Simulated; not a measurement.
Field gradients at the nuclei in LiNbO₃ at a changed volume

The cell is a structure deposited in the COD, relaxed with PBE at fixed cell and then changed (volume scaled by 0.96, ions relaxed).

Space group R3c:H (No. 161); a = 5.0806, c = 13.6779 Å, γ = 120.00°.

| site | Wyckoff | site symmetry | x | y | z |
| --- | --- | --- | --- | --- | --- |
| Li | 6a | 3. | 0.0000 | 0.0000 | 0.7220 |
| Nb | 6a | 3. | 0.0000 | 0.0000 | 0.0047 |
| O | 18b | 1 | 0.6796 | 0.7049 | 0.6080 |

One atom of each set is listed; the run and its k-mesh use a cell of 10 atoms with edges of 5.42, 5.42, 5.42 Å.

Level of theory: DFT, PBE, plane waves and PAW, scalar-relativistic, 420 eV cutoff, Γ-centred 7×7×7 k-points, Fermi–Dirac smearing 0.02 eV.

Conventions: |V_zz| ≥ |V_yy| ≥ |V_xx|, η = (V_xx − V_yy)/V_zz, C_Q = eQV_zz/h. ν_Q = 3|C_Q|/[2I(2I − 1)].

7Li: I = 3/2, Q = -40.10 mb; ⁹³Nb: I = 9/2, Q = -320.0 mb; ¹⁷O: I = 5/2, Q = -25.58 mb. Quadrupole moments are those of Pyykkö's year-2017 table.

(1) What field gradients does the calculation give at each kind of site?

## Answers

(1) 

| site | atoms | first shell | C_Q (MHz) | η | ν_Q (MHz) |
| --- | --- | --- | --- | --- | --- |
| Li | 2 | 6 O at 1.99–2.21 Å | -0.061 | 0.00 | 0.030 |
| Nb | 2 | 6 O at 1.88–2.11 Å | -30.4 | 0.00 | 1.27 |
| O | 6 | 2 Nb at 1.88–2.11 Å, 2 Li at 1.99–2.21 Å; also 1 Li at 3.31 Å | 1.24 | 0.97 | 0.186 |

An axis of threefold or higher order runs through Li and Nb, so V_zz lies along it and η is zero.

Without spin–orbit coupling (the program notes it for Nb) the gradients can shift by some per cent, and by up to a factor of two, as the program warns. With these PAW files V_zz is typically within 2 to 3 % of all-electron values, but misses above 10 % occur on Li. At this changed cell the PBE pressure is 8 GPa. Where η is near 1 the sign of V_zz means little.

The relaxation (5 steps) took 24 s of wall time (85 s of CPU time) and 0.63 GiB at its peak, on 4 threads of Intel Xeon Platinum 8259CL CPU @ 2.50GHz (Skylake/Cascade Lake) (x86_64; 16 cores open to the job, memory cap 8.0 GiB, no GPU), a shared host with a load of 0.6 a core.
